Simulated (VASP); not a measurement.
A run of VASP 6.6.1:

POSCAR

```
Cu2O
1.0
    0.0562220000      2.5766030000      2.5327300000
    2.5043390000      0.0631790000      2.5257740000
    2.5178110000      2.5831180000      0.0497070000
Cu O
2 1
Cartesian
    1.2695930000      1.3057250000      1.2770527500
    3.8087790000      3.9171750000      3.8311582500
    0.0000000000      0.0000000000      0.0000000000
```

File INCAR.step1:

```
PREC = Accurate ; ENCUT = 520
EDIFF = 1E-7 ; ISMEAR = 0
SIGMA = 0.05 ; LREAL = False
LASPH = True ; NELM = 60
ALGO = Normal ; ISIF = 2
LWAVE = False ; LCHARG = True
LNONCOLLINEAR = True ; MAGMOM = 0 0 0 0 0 0 0 0 0
LSORBIT = True ; GGA_COMPAT = False
LMAXMIX = 4 ; LDAU = True
LDAUTYPE = 2 ; LDAUL = 2 -1
LDAUU = 6.2 0 ; LDAUJ = 0 0
LDAUPRINT = 1 ; GGA = PE
IVDW = 13 ; NBANDS = 41
```

Contents of KPOINTS.step1:

```
regular mesh
0
Gamma
  7 7 7
```

INCAR.step2

```
PREC = Accurate ; ENCUT = 520
EDIFF = 1E-7 ; ISMEAR = -5
SIGMA = 0.05 ; LREAL = False
LASPH = True ; NELM = 60
ALGO = Normal ; ISIF = 2
LWAVE = False ; LCHARG = False
LNONCOLLINEAR = True ; MAGMOM = 0 0 0 0 0 0 0 0 0
LORBIT = 11 ; LSORBIT = True
GGA_COMPAT = False ; LMAXMIX = 4
LDAU = True ; LDAUTYPE = 2
LDAUL = 2 -1 ; LDAUU = 6.2 0
LDAUJ = 0 0 ; LDAUPRINT = 1
GGA = PE ; IVDW = 13
NBANDS = 41 ; NEDOS = 2001
ICHARG = 11
```

File KPOINTS.step2:

```
regular mesh
0
Gamma
  11 11 11
```

Potentials or basis: VASP PAW PBE potentials, release 64 (Cu, O).

Launch:

```sh
$ cat potpaw_PBE.64/Cu/POTCAR potpaw_PBE.64/O/POTCAR > POTCAR
$ cp INCAR.step1 INCAR
$ cp KPOINTS.step1 KPOINTS
$ mpirun -np 1 vasp_ncl > vasp.out
$ cp INCAR.step2 INCAR
$ cp KPOINTS.step2 KPOINTS
$ mpirun -np 1 vasp_ncl > vasp.out
```

Hardware: 1 thread of Intel(R) Xeon(R) Platinum 8488C (Sapphire Rapids), with other jobs on the host.

Question: Estimate the wall time of this run.

Answer: Run time: 34 min on 1 thread of Intel(R) Xeon(R) Platinum 8488C (Sapphire Rapids), with other jobs on the host, peak memory 1.1 GiB. Counts: scf iterations 9, k points 666.
